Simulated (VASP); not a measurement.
Set up this calculation in VASP 6.6.1, as the native input.

| Quantity | Value |
| --- | --- |
| Task | band structure |
| Functional | PBEsol |
| Potentials or basis | VASP PAW PBE potentials, release 64 (Cd, O) |
| Cutoff | 520 eV |
| k mesh | 9 × 9 × 5 |
| Occupations | gaussian, width 0.03 eV |
| Spin | no spin polarisation |
| Further INCAR settings | ALGO = Normal; EDIFF = 1e-06; NBANDS = 26 |

The structure of CdO lies in POSCAR:

```
CdO                                     
1.0
    3.6369244252      0.0000000000      0.0000000000
   -1.8184622076      3.1496689383      0.0000000000
    0.0000000000      0.0000000000      5.6818386932
  Cd              O             
     2     2
Direct
     0.3333333300000021    0.6666666699999979    0.4946235529513326
     0.6666666699999979    0.3333333300000021    0.9946235529513326
     0.6666666699999979    0.3333333300000021    0.3843864470486684
     0.3333333300000021    0.6666666699999979    0.8843864470486683
```

The cell was built by a generator and needn't be a form met in nature.

One way to write it, as run:

INCAR

```
SYSTEM = CdO
  ALGO = Normal
  EDIFF = 1E-6
  ENCUT = 520
  GGA = PS
  ICORELEVEL = 1
  ISIF = 2
  ISMEAR = 0
  LASPH = .TRUE.
  LCHARG = .FALSE.
  LREAL = .FALSE.
  LWAVE = .FALSE.
  NBANDS = 26
  NELM = 80
  PREC = Accurate
  SIGMA = 0.03
```

KPOINTS

```
k-points
0
G
  9 9 5
  0 0 0
```

KPOINTS_OPT

```
explicit points
96
Reciprocal
 0.0000000000  0.0000000000  0.0000000000 1
 0.0555555556  0.0000000000  0.0000000000 1
 0.1111111111  0.0000000000  0.0000000000 1
 0.1666666667  0.0000000000  0.0000000000 1
 0.2222222222  0.0000000000  0.0000000000 1
 0.2777777778  0.0000000000  0.0000000000 1
 0.3333333333  0.0000000000  0.0000000000 1
 0.3888888889  0.0000000000  0.0000000000 1
 0.4444444444  0.0000000000  0.0000000000 1
 0.5000000000  0.0000000000  0.0000000000 1
 0.5000000000  0.0000000000  0.0000000000 1
 0.4814814815  0.0370370370  0.0000000000 1
 0.4629629630  0.0740740741  0.0000000000 1
 0.4444444444  0.1111111111  0.0000000000 1
 0.4259259259  0.1481481481  0.0000000000 1
 0.4074074074  0.1851851852  0.0000000000 1
 0.3888888889  0.2222222222  0.0000000000 1
 0.3703703703  0.2592592592  0.0000000000 1
 0.3518518518  0.2962962963  0.0000000000 1
 0.3333333333  0.3333333333  0.0000000000 1
 0.3333333333  0.3333333333  0.0000000000 1
 0.2962962963  0.2962962963  0.0000000000 1
 0.2592592592  0.2592592592  0.0000000000 1
 0.2222222222  0.2222222222  0.0000000000 1
 0.1851851852  0.1851851852  0.0000000000 1
 0.1481481481  0.1481481481  0.0000000000 1
 0.1111111111  0.1111111111  0.0000000000 1
 0.0740740741  0.0740740741  0.0000000000 1
 0.0370370370  0.0370370370  0.0000000000 1
 0.0000000000  0.0000000000  0.0000000000 1
 0.0000000000  0.0000000000  0.0000000000 1
 0.0000000000  0.0000000000  0.0555555556 1
 0.0000000000  0.0000000000  0.1111111111 1
 0.0000000000  0.0000000000  0.1666666667 1
 0.0000000000  0.0000000000  0.2222222222 1
 0.0000000000  0.0000000000  0.2777777778 1
 0.0000000000  0.0000000000  0.3333333333 1
 0.0000000000  0.0000000000  0.3888888889 1
 0.0000000000  0.0000000000  0.4444444444 1
 0.0000000000  0.0000000000  0.5000000000 1
 0.0000000000  0.0000000000  0.5000000000 1
 0.0555555556  0.0000000000  0.5000000000 1
 0.1111111111  0.0000000000  0.5000000000 1
 0.1666666667  0.0000000000  0.5000000000 1
 0.2222222222  0.0000000000  0.5000000000 1
 0.2777777778  0.0000000000  0.5000000000 1
 0.3333333333  0.0000000000  0.5000000000 1
 0.3888888889  0.0000000000  0.5000000000 1
 0.4444444444  0.0000000000  0.5000000000 1
 0.5000000000  0.0000000000  0.5000000000 1
 0.5000000000  0.0000000000  0.5000000000 1
 0.4814814815  0.0370370370  0.5000000000 1
 0.4629629630  0.0740740741  0.5000000000 1
 0.4444444444  0.1111111111  0.5000000000 1
 0.4259259259  0.1481481481  0.5000000000 1
 0.4074074074  0.1851851852  0.5000000000 1
 0.3888888889  0.2222222222  0.5000000000 1
 0.3703703703  0.2592592592  0.5000000000 1
 0.3518518518  0.2962962963  0.5000000000 1
 0.3333333333  0.3333333333  0.5000000000 1
 0.3333333333  0.3333333333  0.5000000000 1
 0.2962962963  0.2962962963  0.5000000000 1
 0.2592592592  0.2592592592  0.5000000000 1
 0.2222222222  0.2222222222  0.5000000000 1
 0.1851851852  0.1851851852  0.5000000000 1
 0.1481481481  0.1481481481  0.5000000000 1
 0.1111111111  0.1111111111  0.5000000000 1
 0.0740740741  0.0740740741  0.5000000000 1
 0.0370370370  0.0370370370  0.5000000000 1
 0.0000000000  0.0000000000  0.5000000000 1
 0.5000000000  0.0000000000  0.5000000000 1
 0.5000000000  0.0000000000  0.4444444444 1
 0.5000000000  0.0000000000  0.3888888889 1
 0.5000000000  0.0000000000  0.3333333333 1
 0.5000000000  0.0000000000  0.2777777778 1
 0.5000000000  0.0000000000  0.2222222222 1
 0.5000000000  0.0000000000  0.1666666667 1
 0.5000000000  0.0000000000  0.1111111111 1
 0.5000000000  0.0000000000  0.0555555556 1
 0.5000000000  0.0000000000  0.0000000000 1
 0.3333333333  0.3333333333  0.0000000000 1
 0.3333333333  0.3333333333  0.0555555556 1
 0.3333333333  0.3333333333  0.1111111111 1
 0.3333333333  0.3333333333  0.1666666667 1
 0.3333333333  0.3333333333  0.2222222222 1
 0.3333333333  0.3333333333  0.2777777778 1
 0.3333333333  0.3333333333  0.3333333333 1
 0.3333333333  0.3333333333  0.3888888889 1
 0.3333333333  0.3333333333  0.4444444444 1
 0.3333333333  0.3333333333  0.5000000000 1
 0.0000000000  0.0000000000  0.0000000000 1
 0.0000000000  0.0000000000  0.5000000000 1
 0.3333333333  0.3333333333  0.5000000000 1
 0.3333333333  0.3333333333  0.0000000000 1
 0.5000000000  0.0000000000  0.5000000000 1
 0.5000000000  0.0000000000  0.0000000000 1
```

Potentials or basis: VASP PAW PBE potentials, release 64 (Cd, O).

Run with:

```console
$ cat potpaw_PBE.64/Cd/POTCAR potpaw_PBE.64/O/POTCAR > POTCAR
$ mpirun -np 1 vasp_std > vasp.out
```

It gave:

```
Pressure                : 0.1 GPa
Band gap along the path : none (metal or under the smearing width)
```

Caveat: the PAW data sets were made with another functional, which shifts forces and pressure a little.

Run time: 94 s on 1 thread of Intel(R) Xeon(R) Platinum 8259CL CPU @ 2.50GHz (Skylake/Cascade Lake), with other jobs on the host, peak memory 0.22 GiB.
